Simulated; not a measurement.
# Energy, volume and coordination in GeSb2Te4

Computed with DFT PBE, scalar-relativistic, plane waves, PAW. Settings: cutoff 420 eV, Γ-centred meshes spaced at most about 0.3 Å⁻¹, and about 0.25 Å⁻¹ or finer for metals (2π included), Gaussian smearing. No spin polarisation.

Temperature and zero-point effects are left out. Rows are sorted by volume; energies count from the lowest form computed. Coordination counts all near atoms (for each partner element, those within 1.25 times its shortest distance or 1.15 times the sum of covalent radii, where it is the nearest in units of that sum or under 1.3; a plus sign parts groups by distance over the sum of covalent radii; a slash parts the counts of unlike sites).

| row | form | source | atoms | coordination | V (Å³/atom) | gap on mesh (eV) | ΔE (meV/atom) |
| --- | --- | --- | --- | --- | --- | --- | --- |
| 1 | R-3m | Materials Project | 7 | Ge 6, Sb 6, Te 6/6+3 | 30.5 | 0 | 123 |
| 2 | R3m | Materials Project | 7 | Ge 3+3, Sb 6, Te 3/3+3/6 | 32.3 | 0.33 | 9 |
| 3 | R-3m | invented | 7 | Ge 6, Sb 6, Te 3/6 | 32.4 | 0.49 | 0 |
| 4 | I-4m2 | Materials Project | 7 | Ge 6, Sb 6, Te 4/5 | 32.4 | 0 | 110 |
| 5 | P4/mmm | invented | 7 | Ge 6, Sb 6, Te 4/6 | 32.5 | 0 | 175 |
| 6 | I4/mmm | invented | 7 | Ge 6, Sb 6, Te 4/5 | 32.6 | 0 | ? |
| 7 | spinel type, Fd-3m | invented | 14 | Ge 4, Sb 6, Te 4 | 36.6 | 0.53 | 92 |

The cell of row 6:

```
CELL_PARAMETERS angstrom
-3.06648 3.06648 6.06962
3.06648 -3.06648 6.06962
3.06648 3.06648 -6.06962
ATOMIC_POSITIONS crystal
Ge 0.00000 0.00000 0.00000
Sb 0.25000 0.75000 0.50000
Sb 0.75000 0.25000 0.50000
Te 0.75162 0.75162 0.00000
Te 0.24838 0.24838 0.00000
Te 0.00000 0.50000 0.50000
Te 0.50000 0.00000 0.50000
```

Question: How far above the lowest form does the open row lie?

Answer: 134 meV/atom, which puts it above row 1 and below row 5. Counting all near atoms, row 6 has Ge 6, Sb 6, Te 4/5 and the lowest form (row 3) has Ge 6, Sb 6, Te 3/6.

The lowest form is an invented cell; the lowest one relaxed from a database has space group R3m (No. 160) and lies 9 meV/atom higher.

For metals, differences of a few meV/atom aren't resolved. Weakly bound directions are ill-defined at this level, which has no dispersion term (R-3m at 32.4 Å³/atom, R3m), and this can change margins and order among such cells. Spin–orbit coupling, which can matter for Sb and Te, is left out. Kohn–Sham gaps at this level usually fall short of measured ones. The missing spin–orbit coupling can work the other way here. Cells relaxed within their symmetry can be saddle points. Some candidate types were left out of the draw beforehand, so a known form may be missing.
